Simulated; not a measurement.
InGaAs2, ordered on the zincblende lattice (P-4m2) with 4 atoms a cell, relaxed with r2SCAN. The symmetry is P-4m2 (No. 115, tetragonal); a = 4.156 Å, c = 5.914 Å in the conventional setting, 25.53 Å³ an atom. Around Ga lie 4 As at 2.48 Å; around As lie 2 Ga at 2.48 Å and 2 In at 2.62 Å; around In lie 4 As at 2.62 Å.

The axes x, y and z are those of this cell:
```
CELL_PARAMETERS angstrom
4.15598 0.00000 0.00000
0.00000 4.15598 0.00000
0.00000 0.00000 5.91352
ATOMIC_POSITIONS crystal
Ga 0.00000 0.00000 0.00000
As 0.00000 0.50000 0.23007
In 0.50000 0.50000 0.50000
As 0.50000 0.00000 0.76993
```

Unstrained: HSE06 gives a direct gap of 0.656 eV at Γ. Meshes: HSE06 4×4×4. Strains are changes of length per length, and xy shears are angles. After each strain the atoms were relaxed again with r2SCAN within the symmetry that the strain leaves, so tilts or polar shifts that break it weren't tested; points keep the names that they have in the unstrained zone. Note: simulated data, non-magnetic, for a generated structure that need not be the stable one.

Question: Apply xy shear, engineering strain (angle) +2.0 %. How far does the gap move, against the unstrained cell?

Answer: HSE06: the gap goes from 0.656 to 0.601 eV (-0.055 eV); with HSE06 the top three valence levels at Γ, grouped 2+1 from the top over 138 meV, become 1+1+1 over 190 meV.

Question: Estimate what isotropic -4.88 % on every length does to the gap.

Answer: HSE06: the gap goes from 0.656 to 1.610 eV (+0.954 eV); with HSE06 the top three valence levels at Γ, grouped 2+1 from the top over 138 meV, become 2+1 over 228 meV.

No spin-orbit coupling is included; it can move band edges with weight on the heavy atoms by tenths of an eV.

The meshes of the hybrids are coarse, so their gaps aren't converged to the digits shown.

The splittings at Γ are without spin-orbit coupling, which regroups them where it is of like size or larger.

Cost: 6 timed runs behind this (inputs of 4 atoms) needed 13 s to 2.3 min of wall time each (median 50 s), on 2 to 4 threads of Arm Neoverse V1 (where recorded). Among them: r2SCAN relaxation, 51 s on 2 threads; HSE06 single point (3 runs), 49 s to 2.3 min each on 2 to 4 threads. Launch command of the longest: `dft run input.yaml --threads 2 --pin off --max-ram 2211MiB --backend cpu --events-out ev --progress --plain --runs-dir out`. This isn't a like-for-like benchmark. Some hosts were shared, so the times are rough. The program was a development build.
